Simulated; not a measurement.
Theory: DFT PBE, scalar-relativistic, plane waves, PAW. All cells share a 420 eV cutoff and Γ-centred k meshes spaced at most about 0.3 Å⁻¹ (about 0.25 or finer for metals, 2π included). No spin polarisation.

These are static total energies at zero pressure.

Task: Order these relaxed structures of Mg2ZnTe3 by energy, lowest first, with the energy over the lowest of them.
A.

```cif
data_structure
_symmetry_space_group_name_H-M 'P6_3/mmc'
_symmetry_Int_Tables_number 194
_cell_length_a 4.1997
_cell_length_b 4.1997
_cell_length_c 20.3284
_cell_angle_alpha 90.000
_cell_angle_beta 90.000
_cell_angle_gamma 120.000
_cell_volume 310.51
loop_
_atom_site_label
_atom_site_type_symbol
_atom_site_symmetry_multiplicity
_atom_site_Wyckoff_symbol
_atom_site_fract_x
_atom_site_fract_y
_atom_site_fract_z
_atom_site_occupancy
Mg1 Mg 4 e 0.00000 0.00000 0.83522 1
Zn1 Zn 2 a 0.00000 0.00000 0.50000 1
Te1 Te 2 d 0.33333 0.66667 0.75000 1
Te2 Te 4 f 0.33333 0.66667 0.07921 1
```

B.

```cif
data_structure
_symmetry_space_group_name_H-M 'I4/mmm'
_symmetry_Int_Tables_number 139
_cell_length_a 4.1746
_cell_length_b 4.1746
_cell_length_c 17.8310
_cell_angle_alpha 90.000
_cell_angle_beta 90.000
_cell_angle_gamma 90.000
_cell_volume 310.75
loop_
_atom_site_label
_atom_site_type_symbol
_atom_site_symmetry_multiplicity
_atom_site_Wyckoff_symbol
_atom_site_fract_x
_atom_site_fract_y
_atom_site_fract_z
_atom_site_occupancy
Mg1 Mg 4 e 0.50000 0.50000 0.16660 1
Zn1 Zn 2 a 0.00000 0.00000 0.00000 1
Te1 Te 4 e 0.50000 0.50000 0.33550 1
Te2 Te 2 b 0.50000 0.50000 0.00000 1
```

Result: A (0 meV/atom), B (14 meV/atom). Forms: A P6_3/mmc; B I4/mmm. Counting Te atoms around Mg and Zn (those within 1.25 times the shortest such distance or 1.15 times the sum of covalent radii): A has Mg 6, Zn 6; B has Mg 6, Zn 6. Both come from invented guesses. The lowest form computed isn't among them: it has Mg and Zn ordered on wurtzite sites, space group P6_3mc (No. 186), 32.8 Å³/atom and lies 136 meV/atom below the best shown.

For metals, differences of a few meV/atom aren't resolved. These runs have no spin–orbit coupling, which can matter for Te. Cells relaxed within their symmetry can be saddle points. Some types were kept out of the candidates beforehand, so the set may lack a known form.
